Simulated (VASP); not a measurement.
# BP2 in VASP: a series of runs, part 2 of 2

VASP 6.6.1. Earlier steps stand in the parts before.

## Step 3: Single point, PBE (species swapped into a sheet of the CoS2 type)

The input, INCAR:

```
PREC = Accurate
ENCUT = 520
EDIFF = 1E-6
ISMEAR = 0
SIGMA = 0.1
LREAL = False
LASPH = True
NELM = 100
ALGO = Fast
ISIF = 2
LWAVE = False
LCHARG = False
LDIPOL = True
IDIPOL = 3
DIPOL = 0.5 0.5 0.288
GGA = PE
NBANDS = 14
```

The input, KPOINTS:

```
regular mesh
0
Gamma
  18 18 1
```

The input, POSCAR:

```
BP2
1.0
    2.8477926048     -0.0000000028      0.0000000000
   -1.4238963000      2.4662607419      0.0000000000
    0.0000000000      0.0000000000     27.7863398400
B P
1 2
Direct
    0.0000000000      0.0000000000      0.2883015632
    0.6666666667      0.3333333333      0.3355640676
    0.3333333333      0.6666666667      0.2410296572
```

Potentials or basis: VASP PAW PBE potentials, release 64 (B, P).

The run is started by

```sh
$ cat potpaw_PBE.64/B/POTCAR potpaw_PBE.64/P/POTCAR > POTCAR
$ mpirun -np 1 vasp_std > vasp.out
```

OUTCAR:

```text
PREC = Accurate
   ENCUT = 520
   EDIFF = 1E-6
   ISMEAR = 0
   LREAL = False
   LASPH = True
   NELM = 100
   ISIF = 2
   GGA = PE

 ion  position               nearest neighbor table
   1  0.000  0.000  0.288-   2 2.10   2 2.10   2 2.10   3 2.10   3 2.10   3 2.10
   2  0.667  0.333  0.336-   1 2.10   1 2.10   1 2.10
   3  0.333  0.667  0.241-   1 2.10   1 2.10   1 2.10

  LATTYP: Found a hexagonal cell.
 ALAT       =     2.8477926048
 C/A-ratio  =     9.7571500794

  Lattice vectors:

 A1 = (   2.8477926048,  -0.0000000028,   0.0000000000)
 A2 = (  -1.4238963000,   2.4662607419,   0.0000000000)
 A3 = (   0.0000000000,   0.0000000000,  27.7863398400)

Analysis of symmetry for initial positions (statically):
=====================================================================
 Subroutine PRICEL returns:
 Original cell was already a primitive cell.

 Routine SETGRP: Setting up the symmetry group for a
 hexagonal supercell.

 Subroutine GETGRP returns: Found 12 space group operations
 (whereof  6 operations were pure point group operations)
 out of a pool of 24 trial point group operations.

The static configuration has the point symmetry C_3v.
 The point group associated with its full space group is D_3d.

Analysis of symmetry for dynamics (positions and initial velocities):
=====================================================================
 Subroutine PRICEL returns:
 Original cell was already a primitive cell.

 Routine SETGRP: Setting up the symmetry group for a
 hexagonal supercell.

 Subroutine GETGRP returns: Found 12 space group operations
 (whereof  6 operations were pure point group operations)
 out of a pool of 24 trial point group operations.

The dynamic configuration has the point symmetry C_3v.
 The point group associated with its full space group is D_3d.

 Subroutine INISYM returns: Found 12 space group operations
 (whereof  6 operations are pure point group operations),
 and found     1 'primitive' translations

----------------------------------------------------------------------------------------

                                     Primitive cell

  volume of cell :     195.1546

  direct lattice vectors                    reciprocal lattice vectors
     2.847792605 -0.000000003  0.000000000     0.351149167  0.202736066  0.000000000
    -1.423896300  2.466260742  0.000000000     0.000000000  0.405472132  0.000000000
     0.000000000  0.000000000 27.786339840     0.000000000  0.000000000  0.035988907

  length of vectors
     2.847792605  2.847792605 27.786339840     0.405472132  0.405472132  0.035988907

  position of ions in fractional coordinates (direct lattice)
     0.000000000  0.000000000  0.288301563
     0.666666667  0.333333333  0.335564068
     0.333333333  0.666666667  0.241029657

  ion indices of the primitive-cell ions
   primitive index   ion index
                 1           1
                 2           2
                 3           3

----------------------------------------------------------------------------------------

 KPOINTS: regular mesh

Automatic generation of k-mesh.
 Grid dimensions read from file:
 generate k-points for:   18   18    1

 Generating k-lattice:

  Cartesian coordinates                     Fractional coordinates (reciprocal lattice)
     0.019508287  0.011263115  0.000000000     0.055555556  0.000000000  0.000000000
     0.000000000  0.022526230  0.000000000     0.000000000  0.055555556  0.000000000
[... 54 lines left out ...]
   LSORBIT =      F    spin-orbit coupling
   LASPH  =      T    aspherical Exc in radial PAW
   ENCUT  =  520.0 eV  38.22 Ry    6.18 a.u.   5.30  5.30 51.66*2*pi/ulx,y,z
   NELM   =    100;   NELMIN=  2; NELMDL= -5     # of ELM steps
   EDIFF  = 0.1E-05   stopping-criterion for ELM
   LREAL  =      F    real-space projection
   EDIFFG = 0.1E-04   stopping-criterion for IOM
   NSW    =      0    number of steps for IOM
   IBRION =     -1    ionic relax: 0-MD 1-quasi-New 2-CG
   NFREE  =      0    steps in history (QN), initial steepest desc. (CG)
   ISIF   =      2    stress and relaxation
   ISYM   =      2    0-nonsym 1-usesym 2-fastsym
   POTIM  = 0.5000    time-step for ionic-motion
   TEBEG  =    0.0;   TEEND  =   0.0 temperature during run
   PSTRESS=    0.0 pullay stress
   NELECT =      13.0000    total number of electrons
   NUPDOWN=      -1.0000    fix difference up-down
   EMIN   =  10.00;   EMAX   =-10.00  energy-range for DOS
   EFERMI =   0.00;   METHOD = LEGACY
   ISMEAR =     0;   SIGMA  =   0.10  broadening in eV -4-tet -1-fermi 0-gaus
   EFERMI_NEDOS =   21; number of points for ismear=-14 and -15
   IALGO  =     68    algorithm
   IMIX   =      4    mixing-type and parameters
     AMIX     =   0.40;   BMIX     =  1.00
     AMIX_MAG =   1.60;   BMIX_MAG =  1.00
  volume/ion in A,a.u.               =      65.05       438.99
  Fermi-wavevector in a.u.,A,eV,Ry     =   0.663636  1.254090  5.992173  0.440412
  Thomas-Fermi vector in A             =   1.737076
   LORBIT       =      0    0 simple, 1 ext, 2 COOP (PROOUT), +10 PAW based schemes
   GGA     = PE    functional components
   LHFCALC =     F    Hartree Fock is set to
   AEXX    =    0.0000 exact exchange contribution
   IVDW    =     0    specifies the selected vdW correction
   LEPSILON=     F    determine dielectric tensor
   LRPA    =     F    only Hartree local field effects (RPA)
 non-spin polarized calculation
 RMM-DIIS sequential band-by-band and
 Gauss-broadening in eV      SIGMA  =   0.10
  energy-cutoff  :      520.00
  volume of cell :      195.15
 maximum number of plane-waves:      5287
 NGX is ok and might be reduce to    24
   NGX = 11   NGY = 11   NGZ =103

 dipolmoment           0.000000      0.000000     -0.000212 electrons x Angstroem

 number of electron      13.0000001 magnetization

 dipolmoment           0.000000      0.000000      0.001454 electrons x Angstroem

 Free energy of the ion-electron system (eV)
  ---------------------------------------------------
  ext. energy  EPLUGINS =         0.00000000
  ---------------------------------------------------
  free energy    TOTEN  =       -15.37944794 eV

  energy without entropy =      -15.36641334  energy(sigma->0) =      -15.37293064

 E-fermi :  -2.7122     XC(G=0):  -2.6696

 val. band max:       -2.7734111828   @ k =   0.3889   0.2222   0.0000
 cond. band min:      -2.7096056341   @ k =   0.3889   0.0556   0.0000
 fundamental gap:      0.0638055487
 Fermi energy:        -2.7121609070

 k-point     1 :       0.0000    0.0000    0.0000
  band No.  band energies     occupation
      1     -18.6350      2.00000
      2     -15.6144      2.00000
      3      -9.0577      2.00000
      4      -4.9622      2.00000
      5      -0.8448      0.00000
      6      -0.8448      0.00000
      7       1.4908      0.00000
      8       1.4908      0.00000
      9       1.5029      0.00000
     10       2.2100      0.00000
     11       2.6448      0.00000
     12       3.1042      0.00000
     13       3.4077      0.00000
     14       4.3649      0.00000
[... 377 lines left out ...]
      1     -14.2883      2.00000
      2     -12.3287      2.00000
      3     -10.2974      2.00000
      4      -8.4956      2.00000
      5      -5.7859      2.00000
      6      -5.2152      2.00000
      7      -2.8892      1.98773
      8      -1.9168      0.00000
      9       0.4876      0.00000
     10       2.1668      0.00000
     11       3.1693      0.00000
     12       4.5993      0.00000
     13       6.1299      0.00000
     14       6.4977      0.00000

 [... further k-points ...]

------------------------ aborting loop because EDIFF is reached ----------------------------------------

 vacuum level on the upper side and lower side of the slab       (xc-potential included)         0.010        -0.027

  FORCE on cell =-STRESS in cart. coord.  units (eV):
  Direction    XX          YY          ZZ          XY          YZ          ZX
  --------------------------------------------------------------------------------------
  -------------------------------------------------------------------------------------
  Total        0.3575681      0.3575681     -0.7169000     -0.0000000     -0.0000000      0.0000000
  in kB        2.9355581      2.9355581     -5.8855961     -0.0000000     -0.0000000      0.0000000
  external PRESSURE =      -0.0048267 kB  Pullay stress =       0.0000000 kB

 VOLUME and BASIS-vectors are now :
 -----------------------------------------------------------------------------
  energy-cutoff  :      520.00
  volume of cell :      195.15
      direct lattice vectors                 reciprocal lattice vectors
     2.847792605 -0.000000003  0.000000000     0.351149167  0.202736066  0.000000000
    -1.423896300  2.466260742  0.000000000     0.000000000  0.405472132  0.000000000
     0.000000000  0.000000000 27.786339840     0.000000000  0.000000000  0.035988907

 POSITION                                       TOTAL-FORCE (eV/Angst)
 -----------------------------------------------------------------------------------
      0.00000      0.00000      8.01085        -0.000000      0.000000      0.000000
      1.42390      0.82209      9.32410        -0.000000      0.000000     -0.267335
      0.00000      1.64417      6.69733         0.000000     -0.000000      0.267335
 -----------------------------------------------------------------------------------
    total drift:                                0.000000     -0.000000      0.142753

  FREE ENERGIE OF THE ION-ELECTRON SYSTEM (eV)
  ---------------------------------------------------
  free  energy   TOTEN  =       -15.3794479356 eV

  energy  without entropy=      -15.3664133405  energy(sigma->0) =      -15.37293064

 vacuum level on the upper side and lower side of the slab         2.614         2.577
```

stdout:

```text
POSCAR found type information on POSCAR B P
 POSCAR found :  2 types and       3 ions
 scaLAPACK will be used
 LDA part: xc-table for (Slater+PW92), standard interpolation
 POSCAR, INCAR and KPOINTS ok, starting setup
 FFT: planning ... GRIDC
 FFT: planning ... GRID_SOFT
 FFT: planning ... GRID
 WAVECAR not read
 entering main loop
```

It took 97 s on 1 thread of Intel Xeon 6975P-C (Granite Rapids), shared host; peak memory 0.37 GiB.

Results:

```
Free energy            : -15.3794 eV
Largest force          : 0.267 eV/Å
Band gap on the k mesh : none (metal or under the smearing width)
```

Forces in eV/Å, atoms in the order of the input:
```
B    0.000  0.000  0.000
P    0.000  0.000 -0.267
P    0.000  0.000  0.267
```
